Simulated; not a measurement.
All numbers below come from an electronic-structure code, DFT PBE, scalar-relativistic, plane waves, PAW. All cells share a 420 eV cutoff and Γ-centred k meshes spaced about 0.3 Å⁻¹ or finer (0.25 for metals, 2π included). No spin polarisation in the final relaxations.

Each of these unrelaxed guesses is relaxed in cell and atoms within its symmetry. A guess keeps its type if space group and coordination stay and the shape of the cell changes little (axis ratios within about 15 %, angles within 6°); the volume may change.

1. YLu2O4

```
Y Lu O
1.0
     1.80000    1.03923    9.10000
    -1.80000    1.03923    9.10000
     0.00000   -2.07846    9.10000
Y Lu O
1 2 4
Cartesian
  0.0000 0.0000 0.0000
  0.0000 0.0000 21.4305
  0.0000 0.0000 5.8695
  0.0000 0.0000 3.4944
  0.0000 0.0000 19.3284
  0.0000 0.0000 23.8056
  0.0000 0.0000 7.9716
```

2. Zn5Ge2O

```
Zn Ge O
1.0
     3.85281    0.00000    0.00000
     0.00000    3.85281    0.00000
     0.00000    0.00000    9.64184
Zn Ge O
5 2 1
Direct
  0.50000 0.50000 0.22233
  0.50000 0.50000 0.77767
  0.00000 0.00000 0.50000
  0.50000 0.50000 0.00000
  0.50000 0.50000 0.50000
  0.00000 0.00000 0.70382
  0.00000 0.00000 0.29618
  0.00000 0.00000 0.00000
```

3. Mg3Sn3N

```
Mg Sn N
1.0
     3.40000    0.00000    0.00000
    -1.70000    2.94449    0.00000
     0.00000    0.00000   13.85000
Mg Sn N
3 3 1
Direct
  0.66667 0.33333 0.41900
  0.33333 0.66667 0.09400
  0.66667 0.33333 0.90600
  0.00000 0.00000 0.58100
  0.00000 0.00000 0.25600
  0.33333 0.66667 0.74400
  0.00000 0.00000 0.00000
```

4. Na5ZrO2

```
Na Zr O
1.0
     3.95000    0.00000    0.00000
     0.00000    3.95000    0.00000
     0.00000    0.00000    8.40000
Na Zr O
5 1 2
Direct
  0.50000 0.50000 0.00000
  0.00000 0.00000 0.66000
  0.00000 0.00000 0.34000
  0.50000 0.50000 0.66000
  0.50000 0.50000 0.34000
  0.00000 0.00000 0.00000
  0.00000 0.50000 0.15000
  0.50000 0.00000 0.85000
```

Task: Which keep their type?

Result: Guesses 1 and 3 keep their type.

```csv
guess,kept,start group,end group,V start (Å³/atom),V end,"b/a and c/a, end over start",nearest neighbours start,nearest neighbours end
1,yes,R-3m,R-3m,14.6,15.3,"1.00, 0.93","Lu 5, O 4, Y 6","Lu 5, O 4, Y 6"
2,no,P4/mmm,P4/mmm,17.9,17.4,"1.00, 1.10","Ge 1, O 6, Zn 1/2/6","Ge 1, O 2, Zn 4/6"
3,yes,P3m1,P3m1,19.8,20.9,"1.00, 1.14","Mg 3/12, N 6, Sn 12","Mg 3/12, N 6, Sn 12"
4,no,P-4m2,P-4m2,16.4,31.0,"1.00, 1.59","Na 4/8, O 8, Zr 4","Na 3/4/5, O 4, Zr 4"
```

Neighbours count within 15 % of an atom's shortest distance; end groups are read at 0.02 Å (0.05 Å in metals).

In YLu2O4 R-3m, Na5ZrO2 P-4m2 an odd number of electrons in the primitive cell allows no gap without spin; a larger cell or a magnetic state could open one. With atoms moved at random, Mg3Sn3N P3m1 (by 41 meV/atom) fell into a lower structure. Without a clear test, and held by symmetry: YLu2O4 R-3m, Zn5Ge2O P4/mmm and Na5ZrO2 P-4m2.

In counts of neighbours, a slash parts the counts of unlike sites.

Run times: 8 of the runs behind this (PBE cell relaxation; inputs of 7 to 8 atoms) took 38 s to 4.1 min of wall time each (median 61 s), on 1 to 4 threads of Arm Neoverse V2 or Intel Xeon Platinum 8375C (Ice Lake). Launch command of the longest: `dft run input.yaml --threads 1 --pin off --max-ram 2560MiB --backend cpu --events-out ev --progress --plain --runs-dir out`. The hosts were shared, so the times are rough. The program was a development build.
